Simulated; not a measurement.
All numbers below come from an electronic-structure code, DFT PBE, scalar-relativistic, plane waves, PAW. All cells share a 420 eV cutoff and Γ-centred k meshes spaced at most about 0.3 Å⁻¹ (about 0.25 or finer for metals, 2π included). No spin polarisation in the final relaxations.

All energies are static (0 K, no zero-point motion).

Two forms of ZrIr were relaxed alike.

A.

Space group F-43m (No. 216). a = 5.975 Å, b = 5.975 Å, c = 5.975 Å, α = 90.00°, β = 90.00°, γ = 90.00°
```csv
atom,site,symmetry,x,y,z
Zr,4a,-43m,0.0000,0.0000,0.0000
Ir,4c,-43m,0.2500,0.2500,0.2500
```

B.

Space group Fm-3m (No. 225). a = 5.427 Å, b = 5.427 Å, c = 5.427 Å, α = 90.00°, β = 90.00°, γ = 90.00°
| atom | site | symmetry | x | y | z |
| --- | --- | --- | --- | --- | --- |
| Zr | 4b | m-3m | 0.5000 | 0.0000 | 0.0000 |
| Ir | 4a | m-3m | 0.0000 | 0.0000 | 0.0000 |

**Question.** Which is lower in energy, and by how much?

**Answer.** B is lower, by 0.73 eV/atom. A has the zinc blende type, space group F-43m (No. 216), 26.7 Å³/atom and no gap on its mesh; B has the rock salt type, space group Fm-3m (No. 225), 20.0 Å³/atom and no gap. Counting all near atoms (those within 1.25 times the shortest distance at each site), A has Zr 4, Ir 4 and B has Zr 6, Ir 6. The denser one is the lower, and pressure would at first widen the difference. Both come from invented guesses. The part of the Crystallography Open Database at hand lists ZrIr in space group No. 221, which no cell shown has.

Spin–orbit coupling, which can matter for Ir, is left out. Cells relaxed within their symmetry can be saddle points.

Cost: of two of the runs behind this (PBE cell relaxation; inputs of 2 atoms), the shorter took 20 s of wall time and the longer 90 s, on one thread of Intel Xeon at 2.8 GHz (Skylake/Cascade Lake). Launch command: `dft run input.yaml --threads 1 --pin off --max-ram 2560MiB --backend cpu --events-out ev --progress --plain --runs-dir out`. The hosts were shared, and the program was a development build.
